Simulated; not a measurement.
CdSiN2 (ordering on wurtzite): gap against strain (epitaxial in the xy plane)

CdSiN2 as one 4-atom ordering (P3m1) on the wurtzite lattice, relaxed with r2SCAN, then strained (epitaxial in the xy plane; changes of length per length, axes as in the cell below) with the atoms relaxed again within the symmetry that is left. Space group P3m1 (No. 156), trigonal; conventional cell a = 3.117 Å, c = 5.745 Å, 12.09 Å³ an atom. Around Cd lie 4 N at 2.15–2.29 Å; around Si lie 4 N at 1.62–1.91 Å; around N lie 3 Si at 1.91 Å and 1 Cd at 2.29 Å; around N lie 1 Si at 1.62 Å and 3 Cd at 2.15 Å. The cell comes from a prototype generator: it can be a known phase or a hypothetical one. Spin polarisation is off.

```
CELL_PARAMETERS angstrom
3.11732 0.00000 0.00000
-1.55866 2.69968 0.00000
0.00000 0.00000 5.74459
ATOMIC_POSITIONS crystal
Cd 0.33333 0.66667 0.01073
Si 0.66667 0.33333 0.52360
N 0.33333 0.66667 0.40993
N 0.66667 0.33333 0.80574
```

Gaps are the least over each mesh (HSE06 6×6×4 when unstrained) and the special points, which keep their unstrained names.

```
strain (%)  free normal strain (%)  gap, HSE06 (eV)  edges, HSE06
       0.0                    0.00            0.640             Γ
      +1.0                   -0.42            0.652             Γ
      +4.0                   -1.69            0.561             Γ
      +5.0                   -2.12            0.501             Γ
```

The runs are scalar-relativistic, without spin-orbit coupling.

The meshes of the hybrids are coarse, so their gaps aren't converged to the digits shown.

Timing: 4 timed runs behind this (HSE06 single point; inputs of 4 atoms) needed 43 s to 4.2 min of wall time each, on 2 to 4 threads of Intel Xeon at 2.5 GHz (Skylake/Cascade Lake), where recorded. Launch command of the longest: `dft run input.yaml --threads 4 --pin off --max-ram 4608MiB --backend cpu --events-out ev --progress --plain --runs-dir out`. Some hosts were shared with other jobs. The program was a development build.
